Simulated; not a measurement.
# Ca started on a Sn site in chalcopyrite ZnSnP2, 64 atoms, charge −1

These are results of DFT, PBEsol, PAW, plane waves, not measurements.

Command:

```sh
dft run in.yaml --threads 8 --pin off --max-ram 118750MiB --runs-dir r --events-out ev --progress --plain --backend cuda --devices 0, --max-vram 170GiB
```

The input less its lattice and atoms (starting moments on atoms near the defect: 1 μB in all):

```yaml
crystal:
  symmetry: { detect: false }
kpoints:
  mp_grid: { grid: [1, 1, 1], shift: [0.25, 0.25, 0.25] }
hamiltonian:
  xc: pbesol
total_charge: -1
magnetization:
  spin_polarized: true
scf:
  occupations: { method: fermi_dirac, width: 0.01 }
relax:
  f_tol: 0.03
  max_steps: 80
  escape_saddle: false
  adjacent_minimum: "off"
output:
  forces: true
  eigenvalues: true
  populations: true
  charged_corrections: { epsilon: 10 }
```

Start:

```
Zn Sn Ca P
1.0
    11.24383   -0.00024   -0.00005
    -0.00024   11.24383   -0.00005
    -0.00005   -0.00005   11.28096
Zn Sn Ca P
16 15 1 32
Direct
  0.99954 0.99937 0.00129
  0.99987 0.50180 0.00087
  0.50191 0.99787 0.99989
  0.50233 0.50269 0.00009
  0.00215 0.24980 0.24812
  0.99822 0.75052 0.25333
  0.50170 0.25045 0.24837
  0.49789 0.74555 0.24615
  0.25375 0.00011 0.74920
  0.24760 0.50053 0.74865
  0.75238 0.99996 0.75293
  0.75219 0.50052 0.75137
  0.25425 0.25189 0.49829
  0.25075 0.75259 0.49999
  0.74868 0.25057 0.50153
  0.74942 0.75053 0.49997
  0.99998 0.99981 0.49967
  0.99935 0.49827 0.49835
  0.49858 0.00155 0.50173
  0.25216 0.99881 0.24893
  0.25122 0.49991 0.24829
  0.75034 0.00222 0.25240
  0.74785 0.50102 0.25027
  0.24707 0.25117 0.00019
  0.24965 0.75167 0.00108
  0.74965 0.25012 0.99810
  0.74819 0.74998 0.99881
  0.99637 0.25194 0.74646
  0.00145 0.74629 0.75245
  0.49558 0.25099 0.75068
  0.50291 0.74736 0.75078
  0.49987 0.49924 0.49667
  0.11347 0.12056 0.12397
  0.11412 0.62473 0.12286
  0.61551 0.12757 0.12308
  0.61310 0.62334 0.12506
  0.13748 0.12736 0.62141
  0.13786 0.62579 0.62663
  0.63975 0.12499 0.62370
  0.63502 0.62277 0.62252
  0.38600 0.37458 0.12343
  0.38863 0.87650 0.12555
  0.88668 0.37295 0.12957
  0.88640 0.87619 0.12739
  0.37325 0.13370 0.37623
  0.37692 0.63575 0.37312
  0.87253 0.13601 0.37898
  0.87655 0.63455 0.37526
  0.12430 0.36227 0.37350
  0.12386 0.86391 0.37275
  0.62733 0.36099 0.37494
  0.62684 0.85969 0.37667
  0.37361 0.11143 0.87769
  0.37655 0.61038 0.87346
  0.87270 0.11001 0.87687
  0.87545 0.61440 0.87682
  0.36606 0.37398 0.62556
  0.36378 0.87649 0.62824
  0.85912 0.37522 0.62491
  0.86512 0.87439 0.62706
  0.12689 0.38587 0.87236
  0.12461 0.88657 0.87490
  0.62396 0.38402 0.87559
  0.62448 0.88774 0.87569
```

Steps:

| step | energy less the first (eV) | largest force component (eV/Å) |
| --- | --- | --- |
| start | 0.000 | 1.373 |
| 1 | -0.956 | 0.298 |
| 2 | -1.010 | 0.300 |
| 3 | -1.066 | 0.058 |
| 4 | -1.070 | 0.027 |
| 5 | -1.075 | 0.028 |
| 6 | -1.078 | 0.036 |
| 7 | -1.080 | 0.045 |
| 8 | -1.082 | 0.033 |
| 9 | -1.083 | 0.020 |

A structure on the way, about -1.01 eV from the start:

```xyz
64
Lattice="11.2438 -0.0002 -0.0001 -0.0002 11.2438 -0.0001 -0.0001 -0.0001 11.2810" Properties=species:S:1:pos:R:3 pbc="T T T"
Zn   11.2409   11.2410    0.0069
Zn   11.2408    5.6582   11.2431
Zn    5.6060   11.2116   11.2663
Zn    5.6253    5.6242   11.2710
Zn    0.0203    2.8278    2.8310
Zn    0.0105    8.4267    2.8172
Zn    5.6500    2.7723    2.7308
Zn    5.6102    8.4201    2.7900
Zn    2.8351   11.2383    8.4651
Zn    2.7884    5.6207    8.5158
Zn    8.4235   11.2245    8.4581
Zn    8.3851    5.6557    8.4269
Zn    2.7896    2.7973    5.6525
Zn    2.7952    8.4474    5.6532
Zn    8.4513    2.7974    5.6714
Zn    8.3628    8.3981    5.6542
Sn   11.2337   11.2398    5.6699
Sn    0.0087    5.6442    5.6691
Sn    5.6114    0.0228    5.6459
Sn    2.8365   11.2403    2.8643
Sn    2.8264    5.7292    2.8657
Sn    8.4249    0.0396    2.8322
Sn    8.5198    5.5744    2.8196
Sn    2.8483    2.8224    0.0621
Sn    2.8015    8.4417    0.0166
Sn    8.4620    2.8443    0.0000
Sn    8.4377    8.4034    0.0076
Sn    0.0427    2.8303    8.4802
Sn   11.1983    8.4382    8.4680
Sn    5.5349    2.8476    8.4628
Sn    5.7029    8.4136    8.4515
Ca    5.6285    5.4105    5.5038
P     1.2842    1.3843    1.4323
P     1.2394    7.0067    1.3794
P     6.9009    1.3636    1.3193
P     6.9221    6.9758    1.4316
P     1.5452    1.3828    7.0578
P     1.5434    7.0500    7.0910
P     7.1329    1.4236    7.0900
P     7.1465    7.0217    7.0488
P     4.3575    4.2711    1.4554
P     4.3508    9.8535    1.4084
P    10.0683    4.2313    1.3580
P     9.9567    9.8406    1.4289
P     4.2415    1.5866    4.2170
P     4.1684    7.3063    4.2056
P     9.8667    1.5514    4.2478
P     9.8484    7.1771    4.2450
P     1.4138    4.1201    4.2284
P     1.3896    9.7061    4.2481
P     7.2184    3.8549    4.0097
P     7.0052    9.7161    4.2088
P     4.2142    1.2564    9.9086
P     4.2183    6.9187    9.8694
P     9.8382    1.2692    9.8515
P     9.8137    6.8580    9.8480
P     3.9123    4.1494    7.1527
P     4.1050    9.8173    7.0535
P     9.7167    4.2151    7.0705
P     9.6638    9.8116    7.0056
P     1.4168    4.3478    9.9414
P     1.3983    9.9702    9.8599
P     7.0265    4.3428    9.8582
P     7.0365    9.9699    9.9104
```

End:

```xyz
64
Lattice="11.2438 -0.0002 -0.0001 -0.0002 11.2438 -0.0001 -0.0001 -0.0001 11.2810" Properties=species:S:1:pos:R:3 pbc="T T T"
Zn   11.2332    0.0155   11.2788
Zn   11.2397    5.6518   11.2544
Zn    5.6191   11.1919   11.2646
Zn    5.6280    5.6278    0.0027
Zn    0.0161    2.8387    2.8292
Zn    0.0059    8.4403    2.8097
Zn    5.6387    2.7818    2.7410
Zn    5.5742    8.4222    2.8348
Zn    2.8167   11.2384    8.4525
Zn    2.7698    5.6738    8.5250
Zn    8.4178    0.0065    8.4481
Zn    8.3974    5.6942    8.4325
Zn    2.7878    2.8002    5.6538
Zn    2.8394    8.4356    5.6093
Zn    8.4773    2.8102    5.6587
Zn    8.3873    8.4024    5.6717
Sn    0.0029   11.2131    5.6463
Sn    0.0209    5.6412    5.6530
Sn    5.6365    0.0103    5.6569
Sn    2.8250    0.0219    2.8427
Sn    2.8315    5.7336    2.8530
Sn    8.4337    0.0234    2.8435
Sn    8.4921    5.6457    2.7920
Sn    2.8264    2.8238    0.0382
Sn    2.8167    8.4615    0.0094
Sn    8.4455    2.8381    0.0033
Sn    8.4347    8.4510   -0.0001
Sn    0.0128    2.8231    8.4590
Sn   11.2240    8.4545    8.4635
Sn    5.5609    2.8056    8.5315
Sn    5.6831    8.3920    8.4144
Ca    5.6014    5.2257    5.5684
P     1.2645    1.4018    1.4199
P     1.2524    7.0337    1.3728
P     6.9003    1.3528    1.3447
P     6.8950    7.0389    1.4117
P     1.5254    1.3839    7.0482
P     1.5476    7.0648    7.0676
P     7.1420    1.4548    7.0737
P     7.1175    6.9905    7.0009
P     4.3424    4.2553    1.4380
P     4.3546    9.8576    1.4271
P    10.0334    4.2318    1.3769
P     9.9706    9.8592    1.4227
P     4.2449    1.5691    4.2399
P     4.2464    7.1734    4.2646
P     9.8793    1.5380    4.2482
P     9.8562    7.1868    4.2462
P     1.4232    4.1132    4.2196
P     1.4139    9.6981    4.2203
P     7.2815    3.8665    3.9692
P     7.0163    9.7032    4.2196
P     4.1883    1.2193    9.9228
P     4.2229    6.9221    9.8802
P     9.8257    1.2770    9.8513
P     9.8277    6.8960    9.8635
P     3.8722    4.0786    7.2650
P     4.0927    9.8292    7.0511
P     9.7094    4.2393    7.0622
P     9.6757    9.8301    7.0289
P     1.3948    4.3442    9.9111
P     1.3986    9.9883    9.8742
P     7.0352    4.3630    9.8706
P     7.0235    9.9663    9.8592
```

The calculation finished and met its thresholds.

Time: 11 s of wall time on one NVIDIA GB200 with 8 processor threads, on a host shared with other runs; peak host memory 2.2 GiB.

Problem. How much energy did the relaxation gain, and which atom moved most?

Solution. 1.08 eV in 9 steps, from a start with small random displacements; atom 51 (P) moved 0.40 Å, the median atom 0.06 Å (drift of the whole cell removed).

The moment started at 1 μB and ended at 1.0 μB; no other spin state is shown. The one k point has no symmetry partners, which can distort the end along one axis.
